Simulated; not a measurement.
**What a trial cell of TaO relaxes into**

The calculation used DFT PBE, scalar-relativistic, plane waves, PAW.

The start is a random cell of TaO with space group Pna2_1 (No. 33), drawn with lower limits on the distances.

Input of the last, converged step (default PAW datasets):

```yaml
crystal:
  lattice:
    - [4.9787501351, 0.0, 0.0]
    - [0.0, 4.5865073018, 0.0]
    - [0.0, 0.0, 4.5633472114]
  atoms:
    - { symbol: Ta, position: [0.4417588075, 0.75, 0.25] }
    - { symbol: Ta, position: [0.9417588075, 0.75, 0.75] }
    - { symbol: Ta, position: [0.5582411925, 0.25, 0.75] }
    - { symbol: Ta, position: [0.0582411925, 0.25, 0.25] }
    - { symbol: O, position: [0.25, 0.0, 0.9302325672] }
    - { symbol: O, position: [0.75, 0.0, 0.0697674328] }
    - { symbol: O, position: [0.75, 0.5, 0.4302325672] }
    - { symbol: O, position: [0.25, 0.5, 0.5697674328] }
basis:
  ecutwfc: 420
kpoints:
  mp_grid: { grid: [8, 8, 8] }
hamiltonian:
  xc: pbe
scf:
  occupations: { method: gaussian, width: 0.1 }
output:
  forces: true
  stress: true
  eigenvalues: true
relax:
  adjacent_minimum: "off"
  f_tol: 0.01
  max_steps: 80
  cell: { stress_tol: 0.05 }
```

It can be run as:

```bash
dft run input.yaml --threads 1 --pin off --backend cpu --events-out ev --progress --plain --runs-dir out  # memory cap (--max-ram) not shown
```

End of the output:

```
SCF converged after 8 iterations
Free energy (F): -42002.699258 eV
Harris-Foulkes:  -42002.699258 eV  (|F-HF|=7.28e-12)
Internal energy: -42002.682808 eV  (E = F + TS)
E sigma→0 (E₀):  -42002.691033 eV
Entropy (-TS):   -0.016450 eV (-2.056 meV/atom)
Fermi energy:    16.342260 eV
--- Per-component energies (eV) ---
  E_band       = -515.641131
  E_kinetic    = 2166.102458
  E_local      = -3824.135840  (includes V_loc(G=0)·N_el)
  E_nonlocal   = 248.069239
  E_hartree    = 1339.856789
  E_xc         = -1166.800313
  E_vxc        = -1190.256045  (∫ρ·V_xc dr)
  E_paw        = -34219.355257  (= ΣΔE_a)
  E_vpaw       = -595.145439  (= ΣTr[D̂ρ^β])
  E_aug_tail   = 0.010914  (compensation charges beyond the density's cutoff)
  E_ewald      = -6546.430798
  E_smearing   = -0.016450  (= −TS)
  E_closure    = 0.000000  (closes the sum)
  Σ components = -42002.699258   (vs F -42002.699258, Δ=0.00e0)
--- Forces (eV/Å), atoms counted from 1 ---
  atom   1  Ta    -0.00627686     0.00000000     0.00000000
  atom   2  Ta    -0.00627686     0.00000000     0.00000000
  atom   3  Ta     0.00627686     0.00000000     0.00000000
  atom   4  Ta     0.00627686     0.00000000     0.00000000
  atom   5  O      0.00000000     0.00000000     0.00616058
  atom   6  O      0.00000000     0.00000000    -0.00616058
  atom   7  O      0.00000000     0.00000000     0.00616058
  atom   8  O      0.00000000     0.00000000    -0.00616058
  max |Σ_I F_I| component: 7.81e-18 eV/Å
--- Stress (GPa, compression-positive) ---
        0.023389       0.000000       0.000000
        0.000000      -0.002836       0.000000
        0.000000       0.000000      -0.017956
  P = ⅓ Tr σ = 0.0009 GPa (0.009 kbar)
--- Relaxed structure (3 steps of the walk, 3 accepted, 1 SCFs on fresh bases) ---
  F+E_penalty+E_count = -42002.69925784 eV   max|allowed force component| = 6.277e-3 eV/Å   (the final SCF, on the basis selected at the relaxed cell)
  cell:  # Å, volume = 104.2672 Å³
    - [4.973399, 0.0, 0.0]
    - [0.0, 4.593462, 0.0]
    - [0.0, 0.0, 4.564092]
  atoms:
    - { symbol: Ta, position: [0.441675, 0.750000, 0.25] }
    - { symbol: Ta, position: [0.941675, 0.750000, 0.750000] }
    - { symbol: Ta, position: [0.558325, 0.250000, 0.750000] }
    - { symbol: Ta, position: [0.058325, 0.250000, 0.25] }
    - { symbol: O, position: [0.250000, 0.000000, 0.930438] }
    - { symbol: O, position: [0.750000, 0.000000, 0.069562] }
    - { symbol: O, position: [0.750000, 0.500000, 0.430438] }
    - { symbol: O, position: [0.250000, 0.500000, 0.569562] }
```

Absolute energies hang on the potentials; compare differences alone.

The result has space group Pnna (No. 52). Ta is coordinated by 4 O at 2.09 Å; O has 4 Ta at 2.09 Å.

Against the elements it lies at -1.73 eV/atom. Energies over the elements count from the elements' standard structures at the same level (O₂ as a molecule), with no empirical corrections.

For metals, differences of a few meV/atom aren't resolved. Spin–orbit coupling is left out.

Symmetry constrained the relaxation, so the result can be a saddle point.

Time and hardware: 4 timed runs behind this needed 5.4 s to 6.3 min of wall time each, on one thread (processor not recorded). The program was a development build.
